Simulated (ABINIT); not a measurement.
Set up this calculation in ABINIT 10.8.3 (patched build), as the native input.

```yaml
Task: single point
Functional: PBE
Potentials_or_basis: PseudoDojo NC SR PBE v0.4.1 standard
Cutoff: 952 eV
k_mesh: 7 × 7 × 7
Occupations: fermi-dirac, width 0.05 eV
Spin: no spin polarisation
```

TiO:

```
Ti O
1.0
     0.00000    2.46929    2.46929
     2.46929    0.00000    2.46929
     2.46929    2.46929    0.00000
Ti O
1 1
Cartesian
  0.0000 0.0000 0.0000
  1.2346 1.2346 1.2346
```

The cell comes from a database or a generator and needn't be the stable form of this composition.

These files were run (other wordings do the same):

run.abi

```
# Pseudopotentials
pp_dirpath "./"
pseudos "Ti.upf, O.upf"

# Structure
acell 6.5991233951 6.5991233951 6.5991233951
rprim
     0.0000000000     0.7071067812     0.7071067812
     0.7071067812     0.0000000000     0.7071067812
     0.7071067812     0.7071067812     0.0000000000
ntypat 2
znucl 22 8
natom 2
typat 1 2
xred
     0.0000000000     0.0000000000     0.0000000000
     0.2500000000     0.2500000000     0.2500000000

# Plane-wave basis
ecut 35.0

# k points
kptopt 1
ngkpt 7 7 7
nshiftk 1
shiftk 0.0 0.0 0.0

# Exchange and correlation
ixc 11

# Bands and occupations
nband 13
occopt 3
tsmear 0.05 eV

# SCF cycle
nstep 100
tolvrs 1.0e-10

# Output
iomode 3
prtwf 0
prtden 0
prteig 0
prtebands 0
```

Potentials or basis: PseudoDojo NC SR PBE v0.4.1 standard.

Run with:

```sh
$ mpirun --bind-to none -np 4 abinit run.abi > log 2>&1
```

It gave:

* Band gap on the k mesh: none (metal or under the smearing width)
* Valence electrons inside the program's atomic spheres: Ti 9.45; O 6.17

Caveat: semilocal functionals often make such compounds metallic where correlation or magnetic order opens a gap, which also shifts bond lengths.

Wall time 6.9 s on 4 MPI ranks on Arm Neoverse V2 (shared host), peak memory 0.24 GiB a rank.
